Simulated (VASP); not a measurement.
A run of VASP 6.6.1:

INCAR

```
SYSTEM = Pd
ALGO = Normal ; EDIFF = 1E-6
EDIFFG = -0.01 ; ENCUT = 320
GGA = PE ; IBRION = 2
ISIF = 2 ; ISMEAR = -1
LASPH = .TRUE. ; LCHARG = .FALSE.
LREAL = .FALSE. ; LWAVE = .FALSE.
NELM = 60 ; NSW = 40
PREC = Accurate ; SIGMA = 0.05
```

The input KPOINTS:

```
k-points
0
G
  5 5 5
  0 0 0
```

Contents of POSCAR:

```
Pd
1.0
    7.8840000000      0.0000000000      0.0000000000
    0.0000000000      7.8840000000      0.0000000000
    0.0000000000      0.0000000000      7.8840000000
Pd
31
Direct
    0.0000000000      0.0000000000      0.5000000000
    0.0000000000      0.5000000000      0.0000000000
    0.0000000000      0.5000000000      0.5000000000
    0.5000000000      0.0000000000      0.0000000000
    0.5000000000      0.0000000000      0.5000000000
    0.5000000000      0.5000000000      0.0000000000
    0.5000000000      0.5000000000      0.5000000000
    0.0000000000      0.2500000000      0.2500000000
    0.0000000000      0.2500000000      0.7500000000
    0.0000000000      0.7500000000      0.2500000000
    0.0000000000      0.7500000000      0.7500000000
    0.5000000000      0.2500000000      0.2500000000
    0.5000000000      0.2500000000      0.7500000000
    0.5000000000      0.7500000000      0.2500000000
    0.5000000000      0.7500000000      0.7500000000
    0.2500000000      0.0000000000      0.2500000000
    0.2500000000      0.0000000000      0.7500000000
    0.2500000000      0.5000000000      0.2500000000
    0.2500000000      0.5000000000      0.7500000000
    0.7500000000      0.0000000000      0.2500000000
    0.7500000000      0.0000000000      0.7500000000
    0.7500000000      0.5000000000      0.2500000000
    0.7500000000      0.5000000000      0.7500000000
    0.2500000000      0.2500000000      0.0000000000
    0.2500000000      0.2500000000      0.5000000000
    0.2500000000      0.7500000000      0.0000000000
    0.2500000000      0.7500000000      0.5000000000
    0.7500000000      0.2500000000      0.0000000000
    0.7500000000      0.2500000000      0.5000000000
    0.7500000000      0.7500000000      0.0000000000
    0.7500000000      0.7500000000      0.5000000000
```

Potentials or basis: VASP PAW PBE potentials, release 64 (Pd).

The run is started by

```console
$ cat potpaw_PBE.64/Pd/POTCAR > POTCAR
$ mpirun -np 1 vasp_std > vasp.out
```

Hardware: 1 thread of Intel(R) Xeon(R) 6975P-C (Granite Rapids), with other jobs on the host.

Estimate the wall time of this run.

It took 29 min on 1 thread of Intel(R) Xeon(R) 6975P-C (Granite Rapids), on a shared host, peak memory 0.51 GiB. Counts: scf iterations 65, k points 10, ion steps 6.
